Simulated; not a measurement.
The following input was run with an electronic-structure code.

```yaml
crystal:
  lattice:
    - [-3.903146, 3.715072, -3.77403]
    - [3.913219, 3.78045, 3.829334]
    - [3.830201, -3.770377, -3.756389]
  atoms:
    - { symbol: Al, position: [0.2661851751, 0.0040360351, 0.7689714176] }
    - { symbol: Al, position: [0.4941271996, 0.9806055486, 0.4574093005] }
    - { symbol: Al, position: [0.2438098243, 0.2619150608, 0.4678672258] }
    - { symbol: Al, position: [0.4824681183, 0.7417290793, 0.7617990252] }
    - { symbol: Ti, position: [0.021045402, 0.265187158, 0.7421488862] }
    - { symbol: Ti, position: [0.760678725, 0.4899573443, 0.7795371196] }
    - { symbol: Ti, position: [0.7516301749, 0.7403001512, 0.5230263243] }
    - { symbol: Ti, position: [0.5274296193, 0.5191057183, 0.0481883104] }
    - { symbol: Cr, position: [0.9949653604, 0.9981346783, 0.9940240399], spin: 3.0 }
    - { symbol: Cr, position: [0.1882030905, 0.5064189591, 0.2207711144], spin: 3.0 }
    - { symbol: Cr, position: [0.0054418935, 0.7675452211, 0.2451012347], spin: -3.0 }
    - { symbol: Cr, position: [0.7800926083, 0.236545268, 0.0192573643], spin: -3.0 }
    - { symbol: Ni, position: [0.9803681373, 0.4991076711, 0.4863553106], spin: 2.0 }
    - { symbol: Ni, position: [0.7630921115, 0.0131616151, 0.2634025594], spin: 2.0 }
    - { symbol: Ni, position: [0.4957865371, 0.2467842243, 0.2591872791], spin: 2.0 }
    - { symbol: Ni, position: [0.2389355976, 0.7455583411, 0.9798646917], spin: 2.0 }
basis:
  ecutwfc: 420
kpoints:
  mp_grid: { grid: [4, 4, 4] }
hamiltonian:
  xc: pbe
scf:
  occupations: { method: gaussian, width: 0.1 }
  lower_state_search: "off"
  n_extra_bands: 18
output:
  forces: true
  stress: true
  eigenvalues: true
  populations: true
  dos:
    method: { smearing: { sigma: 0.1, scheme: gaussian } }
    projected: true
    de: 0.02
magnetization:
  spin_polarized: true
```

Launched with
```bash
dft run input.yaml --threads 4 --pin off --max-ram 9216MiB --backend cpu --events-out ev --progress --plain --runs-dir out
```

Computed with DFT PBE, scalar-relativistic, plane waves, PAW.

Part of what the program printed, abridged (iterations and final results):

```
SCF iter   1: F=—  HF=-49036.761216 eV  |F-HF|=—  |Δ(HF+E_count)|=         —  Δρ=2.18e-1 (↑1.53e-1 ↓2.18e-1) dr2=2.82e2  dr2_m=3.27e1  M=1.080 μB ∫|m|=6.043 μB  β_m=0.30  ethr=3.10e-3  ⟨swp⟩=6.2  Hψ=29239  notcnv=0
spin=Collinear: Kerker preconditioning applied to the charge; magnetization (m = ρ↑ − ρ↓) channel mixes plain (no charge-response kernel on spin).
SCF iter   2: F=—  HF=-49028.076362 eV  |F-HF|=—  |Δ(HF+E_count)|=    8.68e0  Δρ=1.59e-1 (↑1.59e-1 ↓1.24e-1) dr2=1.94e2  dr2_m=2.30e0  M=5.034 μB ∫|m|=14.993 μB  β_m=0.30  ethr=3.10e-3  ⟨swp⟩=5.3  Hψ=20913  notcnv=0  defer=574
SCF iter   3: F=—  HF=-49020.755979 eV  |F-HF|=—  |Δ(HF+E_count)|=    7.32e0  Δρ=1.48e-1 (↑6.22e-2 ↓1.48e-1) dr2=3.25e1  dr2_m=1.93e1  M=1.020 μB ∫|m|=10.871 μB  β_m=0.30  ethr=3.10e-3  ⟨swp⟩=4.0  Hψ=19307  notcnv=0  defer=525
SCF iter   4: F=—  HF=-49018.985196 eV  |F-HF|=—  |Δ(HF+E_count)|=    1.77e0  Δρ=9.08e-2 (↑6.79e-2 ↓9.08e-2) dr2=7.07e0  dr2_m=1.18e1  M=1.517 μB ∫|m|=12.210 μB  β_m=0.30  ethr=3.10e-3  ⟨swp⟩=2.6  Hψ=11879  notcnv=0  defer=579
SCF iter   5: F=—  HF=-49019.923713 eV  |F-HF|=—  |Δ(HF+E_count)|=   9.39e-1  Δρ=8.03e-2 (↑8.03e-2 ↓4.39e-2) dr2=3.07e1  dr2_m=1.89e0  M=2.943 μB ∫|m|=13.947 μB  β_m=0.30  ethr=3.10e-3  ⟨swp⟩=4.1  Hψ=14048  notcnv=0  defer=556
SCF iter   6: F=—  HF=-49018.995989 eV  |F-HF|=—  |Δ(HF+E_count)|=   9.28e-1  Δρ=5.70e-2 (↑5.70e-2 ↓3.89e-2) dr2=4.12e0  dr2_m=3.97e0  M=1.903 μB ∫|m|=12.898 μB  β_m=0.30  ethr=3.10e-3  ⟨swp⟩=2.7  Hψ=10450  notcnv=0  defer=539
SCF iter   7: F=—  HF=-49019.344377 eV  |F-HF|=—  |Δ(HF+E_count)|=   3.48e-1  Δρ=6.66e-2 (↑3.38e-2 ↓6.66e-2) dr2=3.70e0  dr2_m=4.80e0  M=0.988 μB ∫|m|=11.402 μB  β_m=0.30  ethr=2.19e-3  ⟨swp⟩=3.0  Hψ=11322  notcnv=0  defer=526
Mixer restart at iter 7: flushing history
spin-set hold released at iteration 7 (the charge has settled, or the pull on large starting moments outlasts its swing): the magnetisation degrees of freedom join the quasi-Newton model from the next iteration; the mixer history was flushed
SCF iter   8: F=—  HF=-49019.698409 eV  |F-HF|=—  |Δ(HF+E_count)|=   3.54e-1  Δρ=5.27e-2 (↑5.27e-2 ↓2.15e-2) dr2=5.94e0  dr2_m=1.66e0  M=1.399 μB ∫|m|=11.634 μB  β_m=0.34  ethr=1.97e-3  ⟨swp⟩=2.5  Hψ=12053  notcnv=0  defer=527
SCF iter   9: F=—  HF=-49020.305488 eV  |F-HF|=—  |Δ(HF+E_count)|=   6.07e-1  Δρ=7.19e-2 (↑2.10e-2 ↓7.19e-2) dr2=1.07e1  dr2_m=2.90e0  M=0.491 μB ∫|m|=10.192 μB  β_m=0.10  ethr=1.97e-3  ⟨swp⟩=3.7  Hψ=15829  notcnv=0  defer=527
SCF iter  10: F=—  HF=-49019.736929 eV  |F-HF|=—  |Δ(HF+E_count)|=   5.69e-1  Δρ=2.92e-2 (↑2.14e-2 ↓2.92e-2) dr2=4.31e-1  dr2_m=1.24e0  M=0.631 μB ∫|m|=10.131 μB  β_m=0.13  ethr=1.97e-3  ⟨swp⟩=2.3  Hψ=11586  notcnv=0  defer=533
   ...
SCF iter  56: F=—  HF=-49020.133126 eV  |F-HF|=—  |Δ(HF+E_count)|=   2.10e-8  Δρ=1.21e-5 (↑7.52e-6 ↓1.21e-5) dr2=6.34e-7  dr2_m=4.80e-8  M=-0.144 μB ∫|m|=3.085 μB  β_m=0.70  ethr=5.33e-11  ⟨swp⟩=2.0  Hψ=10774  notcnv=0
SCF iter  57: F=—  HF=-49020.133127 eV  |F-HF|=—  |Δ(HF+E_count)|=   2.93e-7  Δρ=2.90e-5 (↑2.90e-5 ↓2.22e-5) dr2=6.93e-6  dr2_m=4.60e-8  M=-0.144 μB ∫|m|=3.085 μB  β_m=0.47  ethr=5.33e-11  ⟨swp⟩=2.0  Hψ=14278  notcnv=0  recentre
SCF iter  58: F=—  HF=-49020.133127 eV  |F-HF|=—  |Δ(HF+E_count)|=   9.02e-8  Δρ=1.94e-5 (↑1.91e-5 ↓1.94e-5) dr2=4.19e-6  dr2_m=1.75e-8  M=-0.144 μB ∫|m|=3.088 μB  β_m=0.31  ethr=5.33e-11  ⟨swp⟩=2.2  Hψ=14431  notcnv=0
SCF iter  59: F=—  HF=-49020.133126 eV  |F-HF|=—  |Δ(HF+E_count)|=   1.79e-7  Δρ=5.88e-6 (↑5.88e-6 ↓4.83e-6) dr2=1.78e-7  dr2_m=1.49e-8  M=-0.144 μB ∫|m|=3.087 μB  β_m=0.34  ethr=5.33e-11  ⟨swp⟩=2.0  Hψ=14062  notcnv=0
SCF iter  60: F=—  HF=-49020.133126 eV  |F-HF|=—  |Δ(HF+E_count)|=   5.97e-9  Δρ=5.56e-6 (↑5.56e-6 ↓4.39e-6) dr2=1.35e-7  dr2_m=1.33e-8  M=-0.144 μB ∫|m|=3.088 μB  β_m=0.66  ethr=5.33e-11  ⟨swp⟩=2.0  Hψ=10512  notcnv=0
SCF iter  61: F=—  HF=-49020.133127 eV  |F-HF|=—  |Δ(HF+E_count)|=   6.21e-8  Δρ=9.42e-6 (↑9.42e-6 ↓9.42e-6) dr2=7.28e-7  dr2_m=4.81e-9  M=-0.144 μB ∫|m|=3.087 μB  β_m=0.52  ethr=5.33e-11  ⟨swp⟩=2.0  Hψ=10774  notcnv=0  recentre
SCF iter  62: F=—  HF=-49020.133127 eV  |F-HF|=—  |Δ(HF+E_count)|=   2.85e-8  Δρ=1.21e-5 (↑1.04e-5 ↓1.21e-5) dr2=1.63e-6  dr2_m=7.72e-9  M=-0.144 μB ∫|m|=3.087 μB  β_m=0.33  ethr=5.33e-11  ⟨swp⟩=2.0  Hψ=12909  notcnv=0
SCF iter  63: F=—  HF=-49020.133127 eV  |F-HF|=—  |Δ(HF+E_count)|=   3.00e-8  Δρ=8.88e-6 (↑8.05e-6 ↓8.88e-6) dr2=7.09e-7  dr2_m=4.11e-9  M=-0.144 μB ∫|m|=3.088 μB  β_m=0.23  ethr=5.33e-11  ⟨swp⟩=2.0  Hψ=14098  notcnv=0
SCF iter  64: F=—  HF=-49020.133126 eV  |F-HF|=—  |Δ(HF+E_count)|=   3.13e-8  Δρ=4.43e-6 (↑4.43e-6 ↓3.09e-6) dr2=1.08e-7  dr2_m=4.47e-9  M=-0.144 μB ∫|m|=3.087 μB  β_m=0.19  ethr=5.33e-11  ⟨swp⟩=2.0  Hψ=11253  notcnv=0
SCF iter  65: F=-49020.133126 eV  HF=-49020.133126 eV  |F-HF|=7.28e-11  |Δ(HF+E_count)|=  6.55e-10  Δρ=1.91e-6 (↑1.91e-6 ↓1.45e-6) dr2=5.45e-9  dr2_m=4.10e-9  M=-0.144 μB ∫|m|=3.088 μB  ethr=5.32e-11  ⟨swp⟩=3.3  Hψ=19975  notcnv=0
SCF 1 converged in 65 iterations: F = -49020.133126 eV  dr2 = 5.45e-9
SCF converged after 65 iterations
Magnetization: -0.1440 μB (93.9280 up, 94.0720 down)
Absolute magnetization: 3.1258 μB (∫|ρ↑−ρ↓|, with the PAW one-centre terms)
Spin contamination: 0.5772 ħ² per cell (⟨S²⟩ above its minimum at these occupations)
Per-site moments (μB) at R_I (Å): [(0.00489811, 1.03858297), (0.00340543, 1.03013576), (-3.03983385e-5, 1.02862248), (-0.00248319, 1.02615423), (-0.02353578, 1.05676145), (0.01667087, 1.03504193), (-0.07665414, 1.04135172), (0.07716334, 1.04731724), (0.54986629, 1.02251057), (0.51867685, 0.90455778), (-0.88214362, 1.00571875), (-0.32202105, 0.90455778), (0.00157327, 1.04405843), (-0.00329521, 1.03013576), (-0.01078631, 1.02862248), (0.02346429, 1.02615423)]
Free energy (F): -49020.133126 eV
Harris-Foulkes:  -49020.133126 eV  (|F-HF|=7.28e-11)
Internal energy: -49020.063075 eV  (E = F + TS)
E sigma→0 (E₀):  -49020.098101 eV
Entropy (-TS):   -0.070052 eV (-4.378 meV/atom)
Fermi energy:    14.220153 eV
--- Per-component energies (eV) ---
  E_band       = -2737.112558
  E_kinetic    = 3698.154031
  E_local      = -29466.382151  (includes V_loc(G=0)·N_el)
  E_nonlocal   = 2934.065345
  E_hartree    = 12812.887792
  E_xc         = -1451.168915
  E_vxc        = -1759.490595  (∫ρ·V_xc dr)
  E_paw        = -17365.630693  (= ΣΔE_a)
  E_vpaw       = -3769.244569  (= ΣTr[D̂ρ^β])
  E_aug_tail   = 0.004037  (compensation charges beyond the density's cutoff)
  E_ewald      = -20181.992521
  E_smearing   = -0.070052  (= −TS)
--- Forces (eV/Å), atoms counted from 1 ---
  atom   1  Al    -0.08591187     0.04354643    -0.00309204
  atom   2  Al     0.08187510    -0.00782405     0.00290663
  atom   3  Al    -0.08938331     0.00224105     0.10467634
  atom   4  Al     0.05512705    -0.02583449     0.05782684
  atom   5  Ti     0.08965807    -0.01180412     0.09911555
  atom   6  Ti     0.03850765     0.00083294    -0.13049926
  atom   7  Ti    -0.02266102    -0.04833479    -0.04513972
  atom   8  Ti    -0.01435771     0.02345475    -0.04724679
  atom   9  Cr     0.08256282     0.09327005    -0.00363106
  atom  10  Cr    -0.09902635    -0.14960077     0.04722659
  atom  11  Cr     0.00212743     0.05453933    -0.05493630
  atom  12  Cr     0.02900277    -0.03395756    -0.10649360
  atom  13  Ni     0.00247442     0.05751033    -0.01492110
  atom  14  Ni    -0.07955464    -0.02033332     0.01776943
  atom  15  Ni    -0.04700084    -0.07112518     0.06970777
  atom  16  Ni     0.05656363     0.09340789     0.00673186
--- Stress (GPa, compression-positive) ---
       -0.312516      -0.022290       0.233850
       -0.022291      -0.874989       0.007985
        0.233851       0.007984      -0.975735
  P = ⅓ Tr σ = -0.7211 GPa (-7.211 kbar)
--- Band table (eV; the first three rows and the last of 72) ---
  k-point 0 ↑: bands = ["-89.0076", "-88.9671", "-88.9615", "-88.9570", "-57.4753", "-57.4066", "-57.0151", "-56.5149", "-49.4483", "-49.4377", "-49.4329", "-49.3968", "-49.3837", "-49.3781", "-49.3708", "-49.3641", "-49.3477", "-49.2924", "-49.2773", "-49.2734", "-42.3870", "-42.3099", "-42.2893", "-42.2236", "-29.0834", "-28.9306", "-28.8563", "-28.7912", "-28.7485", "-28.7312", "-28.4193", "-28.3279", "-28.1509", "-27.9214", "-27.8657", "-27.8609", "-18.9726", "-18.8467", "-18.7724", "-18.6994", "-18.6512", "-18.6258", "-18.6234", "-18.5894", "-18.5552", "-18.3948", "-18.3509", "-18.2552", "5.1527", "8.5409", "8.6575", "9.1125", "9.4856", "9.9601", "10.1644", "10.3679", "10.4738", "10.639 ...
  k-point 1 ↑: bands = ["-89.0076", "-88.9670", "-88.9616", "-88.9569", "-57.4753", "-57.4066", "-57.0151", "-56.5149", "-49.4483", "-49.4377", "-49.4328", "-49.3967", "-49.3845", "-49.3780", "-49.3707", "-49.3629", "-49.3486", "-49.2909", "-49.2794", "-49.2726", "-42.3815", "-42.3151", "-42.2957", "-42.2177", "-29.0834", "-28.9306", "-28.8563", "-28.7912", "-28.7486", "-28.7312", "-28.4193", "-28.3279", "-28.1509", "-27.9214", "-27.8657", "-27.8609", "-18.9690", "-18.8452", "-18.8105", "-18.7008", "-18.6442", "-18.6118", "-18.6048", "-18.5864", "-18.5436", "-18.3983", "-18.3536", "-18.2689", "5.4543", "7.6895", "8.5467", "8.9747", "9.3746", "9.8756", "10.1311", "10.4127", "10.4616", "10.829 ...
  k-point 2 ↑: bands = ["-89.0076", "-88.9670", "-88.9617", "-88.9569", "-57.4753", "-57.4066", "-57.0151", "-56.5149", "-49.4483", "-49.4378", "-49.4327", "-49.3966", "-49.3852", "-49.3780", "-49.3707", "-49.3616", "-49.3495", "-49.2889", "-49.2817", "-49.2721", "-42.3742", "-42.3240", "-42.2989", "-42.2128", "-29.0834", "-28.9306", "-28.8562", "-28.7911", "-28.7486", "-28.7312", "-28.4193", "-28.3279", "-28.1510", "-27.9214", "-27.8657", "-27.8608", "-18.9647", "-18.8471", "-18.8329", "-18.7107", "-18.6419", "-18.6038", "-18.5969", "-18.5671", "-18.5285", "-18.4020", "-18.3573", "-18.2845", "6.0238", "6.8043", "8.4192", "8.8501", "9.2251", "9.5616", "10.1169", "10.4529", "10.9030", "11.069 ...
  k-point 35 ↓: bands = ["-89.0200", "-88.9682", "-88.9648", "-88.9271", "-57.4698", "-57.4123", "-56.8778", "-56.7845", "-49.4604", "-49.4419", "-49.4262", "-49.4032", "-49.3821", "-49.3722", "-49.3570", "-49.3532", "-49.3470", "-49.2877", "-49.2791", "-49.2551", "-42.3771", "-42.3458", "-42.2965", "-42.1946", "-29.0178", "-28.8971", "-28.8712", "-28.8203", "-28.8069", "-28.7471", "-28.3118", "-28.2122", "-28.1653", "-28.1166", "-28.0675", "-28.0448", "-18.9527", "-18.9054", "-18.8454", "-18.6500", "-18.6322", "-18.6147", "-18.5982", "-18.5347", "-18.5270", "-18.4898", "-18.3321", "-18.2685", "6.6990", "6.9353", "7.5420", "8.3380", "8.8251", "9.1878", "10.5239", "10.5728", "10.6197", "10.66 ...
--- Löwdin populations: 16 sites ---
  site symbol q [e]    m [muB]
     0     Al      3.4895     0.0125
     1     Al      3.4957     0.0062
     2     Al      3.4908    -0.0050
     3     Al      3.4424    -0.0047
     4     Ti     11.6320    -0.0355
     5     Ti     11.6496     0.0249
     6     Ti     11.6613    -0.1086
     7     Ti     11.6720     0.1116
     8     Cr     13.8994     0.6327
     9     Cr     13.9260     0.6378
    10     Cr     13.9381    -1.0253
    11     Cr     13.9290    -0.3970
    12     Ni     17.5999     0.0028
    13     Ni     17.5656    -0.0037
    14     Ni     17.5802    -0.0120
    15     Ni     17.5583     0.0218
  spilling = 0.007820 (of n_electrons = 188.000000)
```

The calculation finished and met its thresholds.

It took 4 min on 4 threads of Intel(R) Xeon(R) Platinum 8259CL CPU @ 2.50GHz (Skylake/Cascade Lake), on a shared host, peak memory 1.7 GiB.

The k mesh is coarse.